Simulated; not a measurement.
## MoS2 with arsenic replacing S: Gradients around a point defect

Defect: arsenic replacing S, cell charge -1, 24 atoms; a supercell of MoS2 (space group P6_3/mmc) built from a COD entry, with the ions relaxed around the defect (PBE).

Space group P3m1 (No. 156); a = 6.3380, c = 12.3240 Å, γ = 120.00°.

| site | Wyckoff | site symmetry | x | y | z |
| --- | --- | --- | --- | --- | --- |
| Mo1 | 1a | 3m. | 0.0000 | 0.0000 | 0.2502 |
| Mo2 | 3d | .m. | 0.0002 | 0.5001 | 0.2498 |
| Mo5 | 3d | .m. | 0.1675 | 0.8325 | 0.7520 |
| Mo8 | 1c | 3m. | 0.6667 | 0.3333 | 0.7507 |
| As | 1a | 3m. | 0.0000 | 0.0000 | 0.6087 |
| S10 | 3d | .m. | 0.0007 | 0.5004 | 0.6246 |
| S13 | 3d | .m. | 0.1665 | 0.8335 | 0.1230 |
| S16 | 1c | 3m. | 0.6667 | 0.3333 | 0.1230 |
| S17 | 1a | 3m. | 0.0000 | 0.0000 | 0.8760 |
| S18 | 3d | .m. | 0.9972 | 0.4986 | 0.8783 |
| S21 | 3d | .m. | 0.1667 | 0.8333 | 0.3772 |
| S24 | 1c | 3m. | 0.6667 | 0.3333 | 0.3769 |

One atom of each set is listed.

Computed with an electronic-structure code: DFT, r2SCAN, plane waves and PAW, scalar-relativistic, 500 eV cutoff, Γ-centred 4×4×2 k-points, Fermi–Dirac smearing 0.01 eV, cell charge -1.

Conventions: |V_zz| ≥ |V_yy| ≥ |V_xx|, η = (V_xx − V_yy)/V_zz, C_Q = eQV_zz/h.

Moments used: Q(75As) = 311.0 mb; Q(95Mo) = -22.00 mb; Q(33S) = -69.40 mb.

The last gradient column comes from a run on the pure host: its own cell of 6 atoms at the same lattice, r2SCAN, 12×12×3 k-points, ions relaxed with PBE. Small differences can come from the two k-meshes. The host run has forces up to 0.2 eV/Å, so its positions are off equilibrium and its gradients hang on them.

(1) What gradients do the nuclei at and around the defect feel?

## Answers

(1) The run is not spin-polarised.

| site | atoms alike | distance (Å) | to the next image (Å) | V_zz (10²¹ V/m²) | η | C_Q (MHz) | V_zz (η) in the pure host |
| --- | --- | --- | --- | --- | --- | --- | --- |
| As | 1 | 0.00 | 6.34 | -12.89 | 0.00 | -96.9 | S -5.38 (0.00) |
| Mo5 | 3 | 2.55 | 5.15 | -7.59 | 0.00 | 4.04 | -7.71 (0.00) |
| S10 | 3 | 3.18 | 3.18 | -5.27 | 0.28 | 8.84 | -5.38 (0.00) |
| S17 | 1 | 3.29 | 7.14 | -5.10 | 0.00 | 8.56 | -5.38 (0.00) |
| S21 | 3 | 3.39 | 5.62 | -5.00 | 0.04 | 8.39 | -5.38 (0.00) |
| Mo8 | 1 | 4.06 | 4.06 | -6.58 | 0.00 | 3.50 | -7.71 (0.00) |
| Mo1 | 1 | 4.42 | 7.73 | -8.00 | 0.00 | 4.26 | -7.71 (0.00) |
| S18 | 3 | 4.59 | 4.59 | -4.44 | 0.09 | 7.45 | -5.38 (0.00) |
| S24 | 1 | 4.64 | 4.64 | -5.44 | 0.00 | 9.13 | -5.38 (0.00) |
| Mo2 | 3 | 5.44 | 5.44 | -7.73 | 0.00 | 4.11 | -7.71 (0.00) |
| S13 | 3 | 6.26 | 6.60 | -5.39 | 0.01 | 9.05 | -5.38 (0.00) |
| S16 | 1 | 7.02 | 7.02 | -5.42 | 0.00 | 9.10 | -5.38 (0.00) |

Against the pure host, among the host's own atoms, the gradient tensor moves most on Mo5 at 2.55 Å, by 2.10 along its most changed direction (V_zz from -7.71 to -7.59); on S16, the farthest listed (7.02 Å), it moves by 0.04.

The impurity has 3 Mo at 2.55 Å.

The defect repeats with the cell of 24 atoms, so it feels its images. S10, Mo8, S18, S24, Mo2, S13 and S16 lie about as near to a second image as to the first, so V_zz and η there (zeros too) aren't those beside a lone defect. The relaxation keeps the site symmetry 3m of the start, so the impurity can move only along its axis; a start off the site could end lower. A uniform background compensates the cell's charge. Without spin–orbit coupling (the program notes it for Mo) the gradients can shift by some per cent, and by up to a factor of two as the program warns. At these positions the forces reach 0.4 eV/Å with r2SCAN.

Of two timed runs behind this (inputs of 6 to 24 atoms), the shorter needed 2.5 min of wall time and the longer 3 min, on one thread of Arm Neoverse N1 or Arm Neoverse V1. Launch command: `dft run input.yaml --threads 1 --pin off --max-ram 3072MiB --backend cpu --events-out ev --progress --plain --runs-dir out`. The machines were shared with other jobs. The program was a development build.
